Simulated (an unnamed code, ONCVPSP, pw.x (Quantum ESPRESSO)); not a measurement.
Equation-of-state test of one ONCV potential (scandium (Sc))

| Property | Result |
| --- | --- |
| Element | Sc (Z = 21) |
| Generator | ONCVPSP 4.0.1 |
| Type | optimised norm-conserving Vanderbilt (ONCV) |
| Functional | PBEsol |
| Relativity | scalar-relativistic |
| Frozen core | [Ne] |
| Valence charge | 11 |
| Reference configuration | 3s2 3p6 3d1 4s2 |
| Partial waves | 3s+4s: rc 1.85 bohr, ncon 3, nbas 6, qcut 5.4 1/bohr, 2 projectors; 3p: rc 1.50 bohr, ncon 3, nbas 6, qcut 10.2 1/bohr, 2 projectors, debl 1.3 Ha; 3d: rc 1.50 bohr, ncon 4, nbas 9, qcut 9.8 1/bohr, local |
| Local potential | the d channel |
| Core correction | polynomial model core, fcfact 0.5 |

Atomic tests: cutoffs needed: 35 Ha and 41 Ha (the cutoffs (Ha) at which the residual kinetic energy of the hardest occupied pseudo-wave falls to 1 and 0.1 mHa per electron); ghost test: no bound ghost flagged; no localised positive-energy state flagged; configuration tests: 1 of 4 tests not solved or not reliable.

Crystal test: bcc Sc in pw.x 7.5, no spin, 13³ k-points, Fermi–Dirac smearing 0.01 Ry, cutoffs 95/380 Ry. The lattice is a test structure that the element need not adopt, and mesh and smearing are coarse.

pw.x input:

```
&control
  calculation='scf', prefix='x', pseudo_dir='./', outdir='./tmp', tstress=.true., disk_io='none'
/
&system
  ibrav=0, nat=1, ntyp=1, ecutwfc=95, ecutrho=380, nbnd=13,
  occupations='smearing', smearing='fd', degauss=0.01
/
&electrons
  conv_thr=1e-09, mixing_beta=0.4, electron_maxstep=70
/
ATOMIC_SPECIES
Sc 1.0 Sc.UPF
CELL_PARAMETERS angstrom
  -1.81674195 1.81674195 1.81674195
  1.81674195 -1.81674195 1.81674195
  1.81674195 1.81674195 -1.81674195
ATOMIC_POSITIONS crystal
Sc 0.0000 0.0000 0.0000
K_POINTS automatic
13 13 13 0 0 0
```

```bash
pw.x < Sc.scf.in > Sc.scf.out
```

Problem. How does the run end?

Solution. It converges; the pressure is 0.26 GPa against 0.05 GPa from all-electron LAPW. The free energy does not fall steadily as the cutoff rises, most likely since the density grid, which shrinks with it, is too coarse for the model core; the lower cutoffs are not converged. Atomic configuration tests: 1 of 4 tests not solved or not reliable. The log shows:

```
     scf convergence threshold =      1.0E-09
     Exchange-correlation= PBESOL
     number of k points=    84  Fermi-Dirac smearing, width (Ry)=  0.0100
     iteration #  1     ecut=    95.00 Ry     beta= 0.40
     total energy              =    -105.42384650 Ry
     estimated scf accuracy    <       0.01455367 Ry
     iteration #  2     ecut=    95.00 Ry     beta= 0.40
     total energy              =    -105.42552417 Ry
     estimated scf accuracy    <       0.00102045 Ry
     iteration #  3     ecut=    95.00 Ry     beta= 0.40
     total energy              =    -105.42557730 Ry
     estimated scf accuracy    <       0.00019736 Ry
     iteration #  4     ecut=    95.00 Ry     beta= 0.40
     total energy              =    -105.42558458 Ry
     estimated scf accuracy    <       0.00000324 Ry
     [... 3 iterations left out ...]
     iteration #  8     ecut=    95.00 Ry     beta= 0.40
     total energy              =    -105.42558406 Ry
     estimated scf accuracy    <          7.1E-09 Ry
     iteration #  9     ecut=    95.00 Ry     beta= 0.40
     total energy              =    -105.42558405 Ry
     estimated scf accuracy    <       0.00000005 Ry
     iteration # 10     ecut=    95.00 Ry     beta= 0.40
     total energy              =    -105.42558406 Ry
     estimated scf accuracy    <          1.1E-09 Ry
     iteration # 11     ecut=    95.00 Ry     beta= 0.40
     the Fermi energy is     9.4930 ev
!    total energy              =    -105.42558406 Ry
     estimated scf accuracy    <          4.8E-10 Ry
     smearing contrib. (-TS)   =      -0.01009752 Ry
     The total energy is F=E-TS. E is the sum of the following terms:
     one-electron contribution =     -37.88103893 Ry
     hartree contribution      =      21.33039804 Ry
     xc contribution           =     -24.73308269 Ry
     ewald contribution        =     -64.13176296 Ry
     convergence has been achieved in  11 iterations
          total   stress  (Ry/bohr**3)                   (kbar)     P=        2.57
     Message from routine punch:
     Nothing written, as per user request (disk_io='none')
```

Run time: one of the runs behind this, made with ONCVPSP, needed 2.8 s of wall time on one thread (processor not recorded). The command was `oncvpsp.x < Sc.dat > Sc.out`.
